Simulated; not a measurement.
# InClO: the cost of one run

Program: an electronic-structure code. Level of theory: DFT PBE+D3(BJ), scalar-relativistic, plane waves, PAW. These are calculated values, not measurements.

**1. Starting point**

The structure is orthorhombic, space group Pmmn (No. 59). The conventional cell has a = 3.548 Å, b = 4.100 Å, c = 8.406 Å, α = 90.00°, β = 90.00°, γ = 90.00°. In (site symmetry mm2) is surrounded by 4 O at 2.14 to 2.24 Å and 2 Cl at 2.53 Å. Cl (site symmetry mm2) is surrounded by 2 In at 2.53 Å. Around O (site symmetry mm2) lie 4 In at 2.14 to 2.24 Å.

As a file:

```cif
data_structure
_symmetry_space_group_name_H-M 'Pmmn:1'
_symmetry_Int_Tables_number 59
_cell_length_a 3.5480
_cell_length_b 4.1000
_cell_length_c 8.4058
_cell_angle_alpha 90.000
_cell_angle_beta 90.000
_cell_angle_gamma 90.000
_cell_volume 122.28
loop_
_atom_site_label
_atom_site_type_symbol
_atom_site_symmetry_multiplicity
_atom_site_Wyckoff_symbol
_atom_site_fract_x
_atom_site_fract_y
_atom_site_fract_z
_atom_site_occupancy
In1 In 2 a 0.00000 0.00000 0.11849 1
Cl1 Cl 2 b 0.00000 0.50000 0.66711 1
O1 O 2 b 0.50000 0.00000 0.95547 1
```

The structure comes from the Materials Project (structure only).

(A quick probe on a coarse mesh, which set the mesh and smearing, is not shown.)

**3. Full relaxation**

input.yaml

```yaml
crystal:
  lattice:
    - [3.54801089, 0.0, 0.0]
    - [0.0, 4.10001033, 0.0]
    - [0.0, 0.0, 8.40576789]
  atoms:
    - { symbol: In, position: [0.0, 0.0, 0.11848714] }
    - { symbol: In, position: [0.5, 0.5, 0.88151286] }
    - { symbol: Cl, position: [0.0, 0.5, 0.66711134] }
    - { symbol: Cl, position: [0.5, 0.0, 0.33288866] }
    - { symbol: O, position: [0.5, 0.0, 0.95546784] }
    - { symbol: O, position: [0.0, 0.5, 0.04453216] }
basis:
  ecutwfc: 420
kpoints:
  mp_grid: { grid: [6, 6, 4] }
hamiltonian:
  xc: pbe
  dispersion: d3bj
scf:
  occupations: { method: gaussian, width: 0.02 }
output:
  forces: true
  stress: true
  eigenvalues: true
relax:
  adjacent_minimum: "off"
  f_tol: 0.005
  max_steps: 80
  cell: { stress_tol: 0.05 }
```

Command:

```
dft run input.yaml --threads 2 --pin off --max-ram 6144MiB --backend cpu --events-out ev --progress --plain --runs-dir out
```

**Question.** How long does this run take on 2 threads of an Arm CPU, shared host, and how much memory does it need?

About 87 s, with a peak of 0.48 GiB.
